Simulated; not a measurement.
# BaO2: how much do the potentials matter?

BaO2 in the CaC2 structure, in a typed cell, not relaxed.

```
CELL_PARAMETERS angstrom
-1.93500 1.93500 3.46500
1.93500 -1.93500 3.46500
1.93500 1.93500 -3.46500
ATOMIC_POSITIONS crystal
Ba 0.00000 0.00000 0.00000
O 0.39177 0.39177 0.00000
O 0.60823 0.60823 0.00000
```

DFT; PBE; k mesh 6×6×6; fixed occupations; no spin. Harmonic phonons by linear response, frequencies in cm⁻¹, imaginary ones marked i; at Γ the three translations are left out and no LO–TO term is added.

Caveats: coarse k mesh; atoms are off their rest positions.

The reference is the run on all-electron PAW datasets (no frozen core) at 870 eV and 17.30 Å³ an atom: top Γ mode (cm⁻¹) 857; lowest Γ mode (cm⁻¹) 120; mean ε∞ 3.51; mean Born charge of Ba (e) 2.87.

Question: The same calculation was made on the program generated PAW, the program hand-made PAW, JTH PAW, PseudoDojo norm-conserving, norm-conserving. How far do the results move?

Answer: 
| potentials | cutoff (eV) | top Γ mode (cm⁻¹) | lowest Γ mode (cm⁻¹) | mean ε∞ | mean Born charge of Ba (e) |
| --- | --- | --- | --- | --- | --- |
| unnamed code generated PAW | 420 | 854 | 122 | 3.51 | 2.87 |
| unnamed code hand-made PAW | 930 | 858 | 119 | 3.51 | 2.87 |
| JTH PAW | 1380 | 859 | 136 | 3.52 | 2.85 |
| PseudoDojo norm-conserving | 1143 | 853 | 118 | 3.50 | 2.87 |
| norm-conserving | 1240 | 861 | 114 | 3.51 | 2.87 |

The largest move among the frequencies in the table is 16.7 cm⁻¹, in the lowest Γ mode on JTH PAW.
